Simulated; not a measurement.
**InSb**

```
In Sb
1.0
     4.68053    0.00000    0.00000
    -2.34026    4.05346    0.00000
     0.00000    0.00000    7.70000
In Sb
2 2
Direct
  0.33333 0.66667 0.00090
  0.66667 0.33333 0.50090
  0.33333 0.66667 0.37510
  0.66667 0.33333 0.87510
```

Atoms are numbered in the order listed.

Conventional cell: a = 4.681 Å, b = 4.681 Å, c = 7.700 Å, α = 90.00°, β = 90.00°, γ = 120.00°. Around In (atom 1) lie 4 Sb at 2.87 to 2.88 Å. Around Sb (atom 3) lie 4 In at 2.87 to 2.88 Å.

The structure comes from a relaxation in the same program, started in the wurtzite type, and has space group P6_3mc. Whether it is a known phase or the ground state wasn't checked.

Spin–orbit coupling is left out, though it moves levels of the heavy atoms by tenths of an eV or more.

Methods: DFT, PBE, all-electron LAPW, scalar-relativistic; DFT, PBE, PAW with the program's default frozen-core files, scalar-relativistic.

For LAPW: a Γ-centred 8×8×5 k mesh, Fermi–Dirac smearing of 0.08 eV, basis error target 0.5 meV/atom, no spin polarisation. PAW takes a cutoff of 420 eV at this cell. The runs share mesh, smearing and spin set-up. Values come from LAPW unless marked.

* Pressure at this cell: 0.01 GPa
* Volume per atom: 36.52 Å³

Task: Give the computed value. Löwdin charges (with 0.07 e of the cell spilling out of the atomic basis, so their sizes and signs hang on that basis).

Result: In1 -0.02, Sb3 0.05 e.

Task: Give the computed value. Bader charges (from the PAW run).

Result: In1 +0.47, Sb3 -0.47 e.

Task: Give the computed value. Density of states at the Fermi level (0.2 eV bin).

Result: 0.00 states/eV per cell.

Task: Give the computed value. Band gap.

Result: None at this level of theory (metallic, semimetallic, or a small gap that the functional closes).

Cost: of two timed runs behind this (inputs of 4 atoms), the shorter took 58 s of wall time and the longer 2.9 min, on one thread (processor not recorded). The program was a development build.
